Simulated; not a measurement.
# From three elastic constants to directional properties of Rb$_{2}$S

Theory: DFT r2SCAN, scalar-relativistic, plane waves, PAW. Plane waves to 500 eV; Γ-centred k mesh 6×6×6; fixed occupations. No spin polarisation.

The cell is fixed (symmetry leaves no force on the atoms) and stands under -0.1 GPa:
```xyz
3
Lattice="0.0000 3.8926 3.8926 3.8926 0.0000 3.8926 3.8926 3.8926 0.0000" Properties=species:S:1:pos:R:3 pbc="T T T"
S     0.0000    0.0000    0.0000
Rb    1.9463    1.9463    1.9463
Rb    5.8389    5.8389    5.8389
```

The cell is the ideal cubic antifluorite prototype; whether it is the stable structure of this composition wasn't checked.

With ions relaxed, on the cubic axes: C11 = 29.5, C12 = 10.8, C44 = 6.6 GPa. The density is 2.858 g/cm³. Zone-centre modes weren't checked beside this run.

Task: Is the crystal stable against strain, and how anisotropic is it?

Result: Born's conditions hold: C11 + 2C12 = 51.2, C11 − C12 = 18.6 and C44 = 6.6 GPa are all positive. B = (C11 + 2C12)/3 = 17.1 GPa. The two shear moduli are C44 and C′ = (C11 − C12)/2 = 9.3 GPa, so Zener's ratio is A = C44/C′ = 0.71: the shear C44 is the soft one, as in NaCl, KCl, the halide perovskites and the bcc metals V, Nb, Cr and Mo. The Cauchy pressure C12 − C44 is 4.3 GPa; it would vanish for pair forces between atoms on inversion centres at zero pressure, and a positive value is usual with metallic or many-body binding, and where atoms off inversion centres relax under shear, which lowers C44.

Task: Give the sound speeds along the three symmetry directions.

Result: The Christoffel equation gives ρv² for each branch:
| direction | branch | ρv² | GPa | v (m/s) |
| --- | --- | --- | --- | --- |
| [100] | L | C11 | 29.5 | 3211 |
| [100] | T (×2) | C44 | 6.6 | 1517 |
| [110] | L | (C11 + C12 + 2C44)/2 | 26.7 | 3059 |
| [110] | T, u ∥ [001] | C44 | 6.6 | 1517 |
| [110] | T, u ∥ [1-10] | (C11 − C12)/2 | 9.3 | 1805 |
| [111] | L | (C11 + 2C12 + 4C44)/3 | 25.8 | 3007 |
| [111] | T (×2) | (C11 − C12 + C44)/3 | 8.4 | 1715 |

Task: How does Young's modulus depend on direction?

Result: Inverting gives S11 = 42.318, S12 = -11.388, S44 = 151.976 TPa⁻¹. Along a unit vector (l, m, n), 1/E = S11 − 2(S11 − S12 − S44/2)(l²m² + m²n² + n²l²), where the last bracket is 0, 1/4 and 1/3 for [100], [110] and [111]: E = 24, 19 and 17 GPa. With A < 1 the cube edge is stiffest. For a film on (001), the biaxial modulus is C11 + C12 − 2C12²/C11 = 32 GPa and the normal strain is −2C12/C11 = -0.74 times the in-plane one.

Cost: 1 run of about 2.2 core-minutes, on Intel Xeon Platinum 8259CL (Skylake/Cascade Lake) (shared hosts).